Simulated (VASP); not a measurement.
CdO2: relaxation of cell and atoms with PBE

Crystal: CdO2.

```
Cd O
1.0
     2.83294    0.00000    0.00000
    -1.41647    2.45340    0.00000
     0.00000    0.00000   11.01897
Cd O
2 4
Direct
  0.33333 0.66667 0.25000
  0.66667 0.33333 0.75000
  0.33333 0.66667 0.62750
  0.66667 0.33333 0.12750
  0.33333 0.66667 0.87250
  0.66667 0.33333 0.37250
```

The cell was built by a generator and needn't be a form met in nature.

- Program: VASP 6.6.1
- Task: relaxation of cell and atoms
- Functional: PBE
- Potentials or basis: VASP PAW PBE potentials, release 64 (Cd, O)
- Cutoff: 600 eV
- k mesh: 9 × 9 × 2
- Occupations: gaussian, width 0.1 eV
- Spin: no spin polarisation
- Dipole correction: no
- Further INCAR settings: ALGO = Normal; EDIFF = 1e-06; IBRION = 2; EDIFFG = -0.04; NSW = 90; ISIF = 3

```
Relaxed volume                         : 15.28 Å³/atom
Relaxed cell                           : a = 3.655 Å, b = 3.655 Å, c = 7.923 Å, α = 90.00°, β = 90.00°, γ = 120.00°
Space group after relaxing (to 0.05 Å) : P6_3/mmc (No. 194)
Energy gained by relaxing              : 838.0 meV/atom
Ionic steps                            : 24
Pressure after relaxing                : 0.1 GPa
Largest force after relaxing           : 0.038 eV/Å
Band gap on the k mesh                 : 0.65 eV, indirect (least direct gap 1.04 eV)
```

Forces in eV/Å, atoms in the order of the input:
```
Cd   0.000  0.000  0.000
Cd   0.000  0.000  0.000
O    0.000  0.000  0.038
O    0.000  0.000  0.038
O    0.000  0.000 -0.038
O    0.000  0.000 -0.038
```

Stress tensor (GPa, compression positive):
```
 0.22  0.00  0.00
 0.00  0.22  0.00
 0.00  0.00 -0.03
```

Step by step:
| step | energy change (eV) | largest force (eV/Å) | pressure (GPa) | volume (Å³) |
| --- | --- | --- | --- | --- |
| 1 | 0.0000 | 1.2594 | 30.70 | 76.59 |
| 2 | -1.3057 | 1.6606 | -8.95 | 106.76 |
| 3 | -1.6736 | 1.0160 | -0.98 | 94.47 |
| 4 | -2.2103 | 0.7649 | -0.73 | 95.67 |
| 5 | -3.6332 | 1.0994 | 0.41 | 97.06 |
| 6 | 7.7850 | 34.7468 | 39.96 | 87.95 |
| 7 | -3.3697 | 1.2001 | -5.70 | 96.98 |
| 8 | -3.9580 | 1.6786 | -6.12 | 96.52 |
| 9 | -4.7196 | 0.4248 | -7.82 | 93.60 |
| 10 | -4.6439 | 1.6499 | -7.95 | 95.40 |
| 11 | -4.8290 | 0.9772 | -8.37 | 94.59 |
| 12 | -3.9857 | 5.2987 | 11.43 | 85.20 |
| 13 | -4.9501 | 0.0447 | -4.18 | 91.64 |
| 14 | -4.9504 | 0.0925 | -4.02 | 91.54 |
| 15 | -5.0037 | 0.1750 | 2.00 | 88.00 |
| 16 | -5.0178 | 0.1120 | 0.00 | 89.11 |
| 17 | -5.0191 | 0.0157 | 0.39 | 89.11 |
| 18 | -5.0193 | 0.0220 | 0.55 | 89.11 |
| 19 | -5.0202 | 0.0238 | 0.45 | 89.32 |
| 20 | -5.0227 | 0.0307 | 0.17 | 89.95 |
| 21 | -5.0252 | 0.0489 | -0.32 | 91.20 |
| 22 | -5.0269 | 0.0166 | -0.13 | 91.36 |
| 23 | -5.0280 | 0.0452 | 0.20 | 91.70 |
| 24 | -5.0280 | 0.0376 | 0.14 | 91.66 |

Final structure:
```cif
data_structure
_symmetry_space_group_name_H-M 'P 1'
_symmetry_Int_Tables_number 1
_cell_length_a 3.6550
_cell_length_b 3.6550
_cell_length_c 7.9226
_cell_angle_alpha 90.000
_cell_angle_beta 90.000
_cell_angle_gamma 120.000
_cell_volume 91.66
loop_
_atom_site_label
_atom_site_type_symbol
_atom_site_fract_x
_atom_site_fract_y
_atom_site_fract_z
_atom_site_occupancy
Cd1 Cd 0.33333 0.66667 0.25000 1
Cd2 Cd 0.66667 0.33333 0.75000 1
O1 O 0.33333 0.66667 0.64602 1
O2 O 0.66667 0.33333 0.14602 1
O3 O 0.33333 0.66667 0.85398 1
O4 O 0.66667 0.33333 0.35398 1
```

Levels at points of the mesh, in eV from the valence-band top:
| k point | band 20 | band 21 | band 22 | band 23 | band 24 | band 25 | band 26 | band 27 | band 28 |
| --- | --- | --- | --- | --- | --- | --- | --- | --- | --- |
| (0.00, 0.00, 0.00) | -2.01 | -0.48 | -0.48 | -0.32 | -0.32 | 0.87 | 1.19 | 1.37 | 2.86 |
| (0.00, 0.00, 0.50) | -2.10 | -0.40 | -0.40 | -0.40 | -0.40 | 0.65 | 0.65 | 2.78 | 2.78 |

It took 12 min on 1 thread of Intel(R) Xeon(R) Platinum 8559C (Emerald Rapids), with other jobs on the host, peak memory 0.26 GiB.

Caveat: the volume moved by over 15 % at a fixed basis, so the end points are rough; an odd mesh through Γ misses points on the zone boundary, where band edges often lie. A hybrid or GW would open this gap; PBE tends to underestimate it.
